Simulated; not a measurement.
# Cu3Pt from its elements: all-electron against pseudopotential results

```xyz
4
Lattice="3.7270 0.0000 0.0000 0.0000 3.7270 0.0000 0.0000 0.0000 3.7270" Properties=species:S:1:pos:R:3 pbc="T T T"
Cu    0.0000    1.8635    1.8635
Cu    1.8635    0.0000    1.8635
Cu    1.8635    1.8635    0.0000
Pt    0.0000    0.0000    0.0000
```

The cell comes from a relaxation on PAW files under the same functional, begun from a database entry that needn't be the ground state.

Computed with an electronic-structure code; functional PBE, scalar-relativistic. Settings: a Γ-centred 10×10×10 k mesh, Fermi–Dirac smearing of 0.05 eV, no spin polarisation. Methods: LAPW: all electrons, basis error target 0.5 meV/atom; PAW: frozen-core files, cutoff 420 eV; crystal datasets: all electrons, by PAW datasets that the program makes for each cell.

The elements are taken as Cu fcc, Pt fcc, each relaxed on PAW files under the same functional and computed by the same method as the compound; zero-point and thermal terms are left out.

Spin–orbit coupling is left out, which matters for the heavy atoms.

What is the formation energy by LAPW, and how far do the other methods lie from it?

-0.136 eV/atom; PAW -0.1 meV/atom; crystal datasets 0.0 meV/atom. The compound is bound against these elements; other compounds of the system weren't compared.

Give the LAPW value for one formula unit in kJ/mol.

-0.136 eV/atom × 4 atoms × 96.485 kJ/(mol·eV) = -52.5 kJ/mol, at zero temperature and without zero-point motion.

Cost: 3 timed runs behind this (inputs of 4 atoms) took 2.2 to 32 s of wall time each, on 2 threads of Intel Xeon 6975P-C (Granite Rapids). Launch command: `dft run input.yaml --threads 2 --pin off --max-ram 6144MiB --backend cpu --events-out ev --progress --plain --runs-dir out`. The hosts were shared with other jobs. The program was a development build.
